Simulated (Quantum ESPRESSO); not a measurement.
# SrO (Fm-3m): zone-centre phonons, part 2 of 4

Aim: the zone-centre modes of SrO (Fm-3m).

Quantum ESPRESSO 7.5; DFT LDA, scalar-relativistic, plane waves, PseudoDojo norm-conserving pseudopotentials.

So far. Step 2 (A first look): A gap of 3.2 eV opens on this mesh, so the crystal is taken as an insulator; the start stands at -4.0 GPa. Step 4 (Ground state): The cell stands at 0.002 GPa, close enough for phonons.

The database entry behind the starting cell differs from later determinations by our own check (about 0.5 % short), so it need not match the best structure at ambient conditions.

### 5. Zone-centre response

At q = 0 one unit cell holds all displacements; symmetry groups them into irreducible representations that are solved one by one. The response to a field gives ε∞ and the Born charges, which polar modes need.

ph.in

```
phonons
&inputph
   prefix = 'x'
   outdir = './tmp'
   fildyn = 'g.dyn'
   tr2_ph = 1.0d-18
   epsil = .true.
/
0.000000000000 0.000000000000 0.000000000000
```

The run is started by

```
$ OMP_NUM_THREADS=1 mpirun -n 4 ph.x -nk 4 -in ph.in > ph.out
```

Log:

```text
[banners, grids, parts of the stress and lines that vanish by symmetry left out]
[banner, memory and clock lines left out]
Program PHONON v.7.5

     ./tmp/x.save/

     IMPORTANT: XC functional enforced from input :
     Exchange-correlation= PW
                           (   1   4   0   0   0   0   0)
     Any further DFT definition will be discarded
     Please, verify this is what you really want

     G-vector sticks info

     Reading collected, re-writing distributed wavefunctions in ./tmp/

     Number and degeneracy of irreps per q-point
       N         xq(1)         xq(2)         xq(3)   N irreps
       1   0.000000000   0.000000000   0.000000000       2
        3   3

     Calculation of q =    0.0000000   0.0000000   0.0000000

     phonons

     bravais-lattice index     =            2
     lattice parameter (alat)  =       9.5639  a.u.
     unit-cell volume          =     218.6959 (a.u.)^3
     number of atoms/cell      =            2
     number of atomic types    =            2
     kinetic-energy cut-off    =      92.0000  Ry
     charge density cut-off    =     368.0000  Ry
     convergence threshold     =      1.0E-18
     beta                      =       0.7000
     number of iterations used =            4
     Exchange-correlation= PW
                           (   1   4   0   0   0   0   0)

     celldm(1)=    9.56387  celldm(2)=    0.00000  celldm(3)=    0.00000
     celldm(4)=    0.00000  celldm(5)=    0.00000  celldm(6)=    0.00000

     crystal axes: (cart. coord. in units of alat)
               a(1) = ( -0.5000  0.0000  0.5000 )
               a(2) = (  0.0000  0.5000  0.5000 )
               a(3) = ( -0.5000  0.5000  0.0000 )

     reciprocal axes: (cart. coord. in units 2 pi/alat)
               b(1) = ( -1.0000 -1.0000  1.0000 )
               b(2) = (  1.0000  1.0000  1.0000 )
               b(3) = ( -1.0000  1.0000 -1.0000 )

     Atoms inside the unit cell:

     Cartesian axes

     site n.  atom      mass           positions (alat units)
        1  Sr     87.6200   tau(    1) = (   -0.50000    0.50000    0.50000  )
        2  O      15.9990   tau(    2) = (    0.00000    0.00000    0.00000  )

     Computing dynamical matrix for
                    q = (   0.0000000   0.0000000   0.0000000 )

     49 Sym.Ops. (with q -> -q+G )

     G cutoff =  852.6195  (  26229 G-vectors)     FFT grid: ( 45, 45, 45)
     number of k points=    29
                       cart. coord. in units 2pi/alat
        k(    1) = (   0.0000000   0.0000000   0.0000000), wk =   0.0039062
        k(    2) = (  -0.1250000   0.1250000  -0.1250000), wk =   0.0312500
        k(    3) = (  -0.2500000   0.2500000  -0.2500000), wk =   0.0312500
        [... further k-points left out ...]

     PseudoPot. # 1 for Sr read from file:
     ./pseudo/Sr.upf
     Pseudo is Norm-conserving + core correction, Zval = 10.0
     Using radial grid of 1812 points,  6 beta functions with:
                l(1) =   0
                l(2) =   0
                l(3) =   1
                l(4) =   1
                l(5) =   2
                l(6) =   2

     PseudoPot. # 2 for O  read from file:
     ./pseudo/O.upf
     Pseudo is Norm-conserving + core correction, Zval =  6.0
     Using radial grid of  926 points,  5 beta functions with:
                l(1) =   0
                l(2) =   0
                l(3) =   1
                l(4) =   1
                l(5) =   2

     Mode symmetry, O_h (m-3m)  point group:

     Electric field:
     Dielectric constant
     Born effective charges as d Force / d E

     Atomic displacements:
     There are    2 irreducible representations

     Representation     1      3 modes -  To be done

     Representation     2      3 modes -  To be done

     Alpha used in Ewald sum =   2.8000

     Electric Fields Calculation

      iter #   1   av.it.:   6.5
      thresh= 1.000E-02 alpha_mix =  0.700 |ddv_scf|^2 =  1.750E-08

      iter #   2   av.it.:  12.7
      thresh= 1.323E-05 alpha_mix =  0.700 |ddv_scf|^2 =  1.038E-09

      iter #   3   av.it.:  12.4
      thresh= 3.221E-06 alpha_mix =  0.700 |ddv_scf|^2 =  2.539E-11

      iter #   4   av.it.:  12.6
      thresh= 5.039E-07 alpha_mix =  0.700 |ddv_scf|^2 =  8.178E-13

      iter #   5   av.it.:  12.1
      thresh= 9.043E-08 alpha_mix =  0.700 |ddv_scf|^2 =  2.378E-14

      iter #   6   av.it.:  12.2
      thresh= 1.542E-08 alpha_mix =  0.700 |ddv_scf|^2 =  8.097E-17

      iter #   7   av.it.:  12.4
      thresh= 8.998E-10 alpha_mix =  0.700 |ddv_scf|^2 =  3.656E-18

      iter #   8   av.it.:  12.7
      thresh= 1.912E-10 alpha_mix =  0.700 |ddv_scf|^2 =  3.175E-21

     End of electric fields calculation

          Dielectric constant in cartesian axis

          (       3.862306682       0.000000000       0.000000000 )
          (       0.000000000       3.862306682      -0.000000000 )
          (       0.000000000      -0.000000000       3.862306682 )

          Effective charges (d Force / dE) in cartesian axis without acoustic sum rule applied (asr)

           atom    1  Sr    Mean Z*:        2.47556
      Ex  (        2.47556        0.00000        0.00000 )
      Ey  (        0.00000        2.47556       -0.00000 )
      Ez  (        0.00000       -0.00000        2.47556 )
           atom    2  O     Mean Z*:       -2.47586
      Ex  (       -2.47586        0.00000        0.00000 )
      Ey  (        0.00000       -2.47586       -0.00000 )
      Ez  (        0.00000       -0.00000       -2.47586 )

          Effective charges Sum: Mean:       -0.00030
             -0.00030        0.00000        0.00000
              0.00000       -0.00030       -0.00000
              0.00000       -0.00000       -0.00030

          Effective charges (d Force / dE) in cartesian axis with asr applied:
           atom    1  Sr    Mean Z*:        2.47571
      E*x (        2.47571        0.00000       -0.00000 )
      E*y (        0.00000        2.47571       -0.00000 )
      E*z (       -0.00000       -0.00000        2.47571 )
           atom    2  O     Mean Z*:       -2.47571
      E*x (       -2.47571       -0.00000        0.00000 )
      E*y (       -0.00000       -2.47571        0.00000 )
      E*z (        0.00000        0.00000       -2.47571 )

     Representation #   1 modes #   1   2   3

     Self-consistent Calculation

      iter #   1   av.it.:   7.0
      thresh= 1.000E-02 alpha_mix =  0.700 |ddv_scf|^2 =  4.976E-07

      iter #   2   av.it.:  12.9
      thresh= 7.054E-05 alpha_mix =  0.700 |ddv_scf|^2 =  1.242E-08

      iter #   3   av.it.:  13.1
      thresh= 1.114E-05 alpha_mix =  0.700 |ddv_scf|^2 =  2.213E-10

      iter #   4   av.it.:  13.0
      thresh= 1.488E-06 alpha_mix =  0.700 |ddv_scf|^2 =  5.705E-12

      iter #   5   av.it.:  13.0
      thresh= 2.388E-07 alpha_mix =  0.700 |ddv_scf|^2 =  9.291E-14

      iter #   6   av.it.:  12.7
      thresh= 3.048E-08 alpha_mix =  0.700 |ddv_scf|^2 =  1.613E-16

[...]
End of self-consistent calculation

     Convergence has been achieved

     Representation #   2 modes #   4   5   6

     Self-consistent Calculation

[...]
iter #   2   av.it.:  12.9
      thresh= 6.168E-05 alpha_mix =  0.700 |ddv_scf|^2 =  2.541E-08

      iter #   3   av.it.:  12.8
      thresh= 1.594E-05 alpha_mix =  0.700 |ddv_scf|^2 =  3.612E-10

      iter #   4   av.it.:  12.6
      thresh= 1.901E-06 alpha_mix =  0.700 |ddv_scf|^2 =  4.164E-13

      iter #   5   av.it.:  12.8
      thresh= 6.453E-08 alpha_mix =  0.700 |ddv_scf|^2 =  8.105E-15

      iter #   6   av.it.:  12.9
      thresh= 9.003E-09 alpha_mix =  0.700 |ddv_scf|^2 =  1.678E-16

      iter #   7   av.it.:  13.0
      thresh= 1.296E-09 alpha_mix =  0.700 |ddv_scf|^2 =  3.907E-18

      iter #   8   av.it.:  12.9
      thresh= 1.977E-10 alpha_mix =  0.700 |ddv_scf|^2 =  2.776E-20

     End of self-consistent calculation

     Convergence has been achieved

     Number of q in the star =    1
     List of q in the star:
          1   0.000000000   0.000000000   0.000000000

          Dielectric constant in cartesian axis

          (       3.862306682       0.000000000       0.000000000 )
          (       0.000000000       3.862306682      -0.000000000 )
          (       0.000000000      -0.000000000       3.862306682 )

          Effective charges (d Force / dE) in cartesian axis without acoustic sum rule applied (asr)

           atom    1  Sr    Mean Z*:        2.47556
      Ex  (        2.47556        0.00000        0.00000 )
      Ey  (        0.00000        2.47556       -0.00000 )
      Ez  (        0.00000       -0.00000        2.47556 )
           atom    2  O     Mean Z*:       -2.47586
      Ex  (       -2.47586        0.00000        0.00000 )
      Ey  (        0.00000       -2.47586       -0.00000 )
      Ez  (        0.00000       -0.00000       -2.47586 )

          Effective charges Sum: Mean:       -0.00030
             -0.00030        0.00000        0.00000
              0.00000       -0.00030       -0.00000
              0.00000       -0.00000       -0.00030

          Effective charges (d Force / dE) in cartesian axis with asr applied:
           atom    1  Sr    Mean Z*:        2.47571
      E*x (        2.47571        0.00000       -0.00000 )
      E*y (        0.00000        2.47571       -0.00000 )
      E*z (       -0.00000       -0.00000        2.47571 )
           atom    2  O     Mean Z*:       -2.47571
      E*x (       -2.47571       -0.00000        0.00000 )
      E*y (       -0.00000       -2.47571        0.00000 )
      E*z (        0.00000        0.00000       -2.47571 )

     Diagonalizing the dynamical matrix

     q = (    0.000000000   0.000000000   0.000000000 )

 **************************************************************************
     freq (    1) =       0.021705 [THz] =       0.723996 [cm-1]
     freq (    2) =       0.021705 [THz] =       0.723996 [cm-1]
     freq (    3) =       0.021705 [THz] =       0.723996 [cm-1]
     freq (    4) =       6.496406 [THz] =     216.696787 [cm-1]
     freq (    5) =       6.496406 [THz] =     216.696787 [cm-1]
     freq (    6) =       6.496406 [THz] =     216.696787 [cm-1]
 **************************************************************************

     Mode symmetry, O_h (m-3m)  point group:

     freq (   1-   3) =          0.7  [cm-1]   --> T_1u G_15  G_4- I
     freq (   4-   6) =        216.7  [cm-1]   --> T_1u G_15  G_4- I
```

Elapsed: 1.8 min, on 4 MPI ranks of Arm Neoverse V2, shared host; 7.1 min of CPU time.

This step gave:

```yaml
miss_of_the_charge_sum_rule: 3.00e-4 e
largest_acoustic_frequency_at_the_zone_centre_before_the_sum_rule: 0.72 cm⁻¹
highest_optical_zone_centre_mode_no_lo_to_term: 216.7 cm⁻¹
lowest_optical_zone_centre_mode: 216.7 cm⁻¹
mean_high_frequency_dielectric_constant: 3.862
largest_born_charge_in_size_third_of_the_trace: 2.476 e
```

Born charge (rows field, columns displacement), before the sum rule (e), principal values of the symmetric part by kind of site:

```tsv
atom	atoms with these values	low	middle	high	mean
Sr1	1	2.48	2.48	2.48	2.48
O2	1	-2.48	-2.48	-2.48	-2.48
```

In full for Sr1:

```
2.48 0.00 0.00
0.00 2.48 0.00
0.00 0.00 2.48
```

High-frequency dielectric tensor:

```
3.86 0.00 0.00
0.00 3.86 0.00
0.00 0.00 3.86
```

The acoustic modes at Γ come out as far as 0.7 cm⁻¹ from zero, where they should vanish, a small numerical error; the Born charges miss their sum rule by 3.0e-4 e, which is good.

### 6. Modes with the sum rule

A rigid shift of the crystal must cost nothing, but grids and finite bases break this; the acoustic sum rule is imposed before the matrix is diagonalised again. With Born charges the intensities follow, and the static dielectric tensor.

dynmat.in

```
&input
   fildyn = 'g.dyn'
   asr = 'simple'
   fileig = 'dynmat.eig'
   lperm = .true.
/
```

The run is started by

```
$ dynmat.x -in dynmat.in > dynmat.out
```

Log:

```text
[banner, memory and clock lines left out]
Program DYNMAT v.7.5

     Reading Dynamical Matrix from file g.dyn
     ...Force constants read
     ...epsilon and Z* read
     A direction for q was not specified:TO-LO splitting will be absent

     Polarizability (A^3 units)
     multiply by 0.511744 for Clausius-Mossotti correction
         7.381599    0.000000    0.000000
         0.000000    7.381599   -0.000000
         0.000000   -0.000000    7.381599

     IR activities are in (D/A)^2/amu units

# mode   [cm-1]    [THz]      IR
    1      0.00    0.0000    0.0000
    2      0.00    0.0000    0.0000
    3      0.00    0.0000    0.0000
    4    216.69    6.4961   10.4523
    5    216.69    6.4961   10.4523
    6    216.69    6.4961   10.4523

Electronic dielectric permittivity tensor (relative, adimensional)
         3.862307    0.000000    0.000000
         0.000000    3.862307   -0.000000
         0.000000   -0.000000    3.862307

 ... with zone-center polar mode contributions
        18.512742    0.000000    0.000000
         0.000000   18.512742    0.000000
         0.000000    0.000000   18.512742
```

The job ended after 0.47 s (1 thread).

Numbers from this step:

```yaml
mean_static_dielectric_constant: 18.51
```

Unit eigenvectors of the mass-weighted matrix after the sum rule; no LO-TO term. The modes at Γ (shares of kinetic energy by element, %):

```tsv
mode	frequency (cm⁻¹)	symmetry	Sr %	O %
1	0.0	acoustic	85	15
2	0.0	acoustic	85	15
3	0.0	acoustic	85	15
4	216.7	T1u	15	85
5	216.7	T1u	15	85
6	216.7	T1u	15	85
```

Displacements in mode 5 (216.7 cm⁻¹), the largest set to 1:
```
Sr1  0.00  0.00 -0.18
O2   0.00  0.00  1.00
```

Degenerate modes summed, no LO-TO term. Infrared lines, with heights relative to the strongest:

```tsv
position (cm⁻¹)	lines merged	label	IR intensity, relative
217	3	T1u	100
```

Static dielectric tensor (ions relaxed, fixed cell):

```
18.51  0.00  0.00
 0.00 18.51  0.00
 0.00  0.00 18.51
```

The rule moves no optical mode by more than 0.1 cm⁻¹.

### 7. The LO-TO splitting (1 0 0)

A longitudinal polar mode sets up a macroscopic field that stiffens it; the term hangs on the direction from which q goes to zero.

dynmat.in

```
&input
   fildyn = 'g.dyn'
   asr = 'simple'
   fileig = 'dynmat.eig'
   q(1) = 1.0
   q(2) = 0.0
   q(3) = 0.0
/
```

The run is started by

```
$ dynmat.x -in dynmat.in > dynmat.out
```

Log:

```text
[banner, memory and clock lines left out]
Program DYNMAT v.7.5

     Reading Dynamical Matrix from file g.dyn
     ...Force constants read
     ...epsilon and Z* read

     Polarizability (A^3 units)
     multiply by 0.511744 for Clausius-Mossotti correction
         7.381599    0.000000    0.000000
         0.000000    7.381599   -0.000000
         0.000000   -0.000000    7.381599

     IR activities are in (D/A)^2/amu units

# mode   [cm-1]    [THz]      IR
    1      0.00    0.0000    0.0000
    2      0.00    0.0000    0.0000
    3      0.00    0.0000    0.0000
    4    216.69    6.4961   10.4523
    5    216.69    6.4961   10.4523
    6    474.40   14.2222   10.4523
```

The job ended after 0.47 s (1 thread).

This step gave:

```
highest mode moved by the LO-TO term : 474.4 cm⁻¹
```

Zone-centre frequencies as printed; negative means imaginary. Modes:

```tsv
mode	frequency (cm⁻¹)
1	0
2	0
3	0
4	216.7
5	216.7
6	474.4
```

The field moves one mode, from 217 to 474 cm⁻¹; the others stay.

### 8. Ground state, volume × 0.94

Bonds stiffen under compression, so frequencies follow the volume; the atoms are not relaxed anew.

scf.in

```
&control
   calculation = 'scf'
   prefix = 'x'
   outdir = './tmp'
   pseudo_dir = './pseudo'
   tprnfor = .true.
   tstress = .true.
/
&system
   ibrav = 2
   celldm(1) = 9.36863232
   nat = 2
   ntyp = 2
   ecutwfc = 92.0
   occupations = 'fixed'
   nbnd = 10
/
&electrons
   conv_thr = 1.0d-12
   mixing_beta = 0.7
   electron_maxstep = 100
/
ATOMIC_SPECIES
 Sr     87.6200  Sr.upf
 O      15.9990  O.upf
ATOMIC_POSITIONS crystal
 Sr     0.500000000   0.500000000   0.500000000
 O      0.000000000   0.000000000   0.000000000
K_POINTS automatic
 8 8 8 0 0 0
```

The run is started by

```
$ OMP_NUM_THREADS=1 mpirun -n 4 pw.x -nk 4 -in scf.in > scf.out
```

Log:

```text
[banners, grids, parts of the stress and lines that vanish by symmetry left out]
[banner, memory and clock lines left out]
Program PWSCF v.7.5

[...]
kinetic-energy cutoff     =      92.0000  Ry
     charge density cutoff     =     368.0000  Ry
     scf convergence threshold =      1.0E-12
[...]
Exchange-correlation= SLA  PW   NOGX NOGC
                           (   1   4   0   0   0   0   0)
[...]
48 Sym. Ops., with inversion, found
[...]
number of k points=    29
[...]
End of self-consistent calculation
[...]
highest occupied, lowest unoccupied level (ev):     8.9247   11.9713
!    total energy              =    -101.81773870 Ry
[...]
convergence has been achieved in  15 iterations
[...]
atom    1 type  1   force =     0.00000000    0.00000000    0.00000000
     atom    2 type  2   force =     0.00000000    0.00000000    0.00000000
     Total force =     0.000000     Total SCF correction =     0.000000
[...]
total   stress  (Ry/bohr**3)                   (kbar)     P=       74.54
[...]
XML data file, charge density, pseudopotentials, collected wavefunctions
```

Elapsed: 6.8 s, on 4 MPI ranks.

Read from the output:

- volume per atom: 15.23 Å³
- pressure: 7.454 GPa
- gap on the k-mesh: 3.047 eV

(Part 2 of 4 ends here.)

[Host names and launcher messages were left out of these logs when they were recorded.]

[Logs are printed without paths, hosts, clocks, repeated set-up lines and the standing remarks that a program may print on its own settings, such as how far it seeks lower states.]

[Hosts, paths, dates, database ids (printed as entryN), source tags and the programs' standing remarks are cut or masked in the printed files.]
